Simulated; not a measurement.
Relaxed sheet of GdSCl:

```
CELL_PARAMETERS angstrom
4.05044 0.00000 0.00000
-2.02522 3.50778 0.00000
0.00000 0.00000 32.00000
ATOMIC_POSITIONS crystal
Gd 0.00000 0.00000 0.50426
S 0.33333 0.66667 0.54306
Cl 0.66667 0.33333 0.45268
```

Computed with DFT PBE+D3(BJ), scalar-relativistic, plane waves, PAW. Cutoff 420 eV; k points 9×9×1 on the computed 3-atom cell (Γ-centred); Gaussian smearing, width 0.02 eV; collinear spin with starting moments 7.6 0.0 0.0 μB. The sheet is isolated along c (Coulomb cut-off).

Atoms relax at each strain; gaps are the least on the k mesh and, where one was run, the band path; stress is positive in compression. Unstrained, the thickness is 2.892 Å; its gap was read on the k mesh alone and doesn't compare with the rows, so it is left out.

**Question.** How does it respond to strain along x (y held)?

**Answer.** 
```
strain (%)  ΔE (meV/cell)  σxx (N/m)  σyy (N/m)      gap  thickness (Å)
        -2            7.5       0.84       0.21  2.40 eV          2.936
        +2            6.6      -0.75      -0.17  2.30 eV          2.848
        +5           40.4      -1.78      -0.46  2.19 eV          2.784
```

The state reached may not be the lowest one. Spin-orbit coupling is left out, which matters for the bands of heavy elements. Without a Hubbard U the f levels lie too near the Fermi level, so gaps, band edges and the localisation of f electrons are unreliable. The sheet is a generated trial structure of the 1T type, which may not exist. Semilocal functionals without U can misjudge the magnetic state of such a slab.

The stresses at ±2 % give C11 = 40 N/m along the strain and C12 = 10 N/m across it. The energy's curvature, (ΔE₊ + ΔE₋)/(ε²·A) with A = 14.21 Å², gives 40 N/m for C11.

Wall time of the runs with 3 atoms in the input, where recorded: PBE+D3(BJ) cell relaxation, 24 s; PBE+D3(BJ) relaxation (3 runs), 90 s to 2.1 min each. They ran on 4 threads of Arm Neoverse V1. Launch command: `dft run input.yaml --threads 4 --pin off --max-ram 10240MiB --backend cpu --events-out ev --progress --plain --runs-dir out`. Each time covers all that its run computed. The hosts were shared with other jobs. The program was a development build.
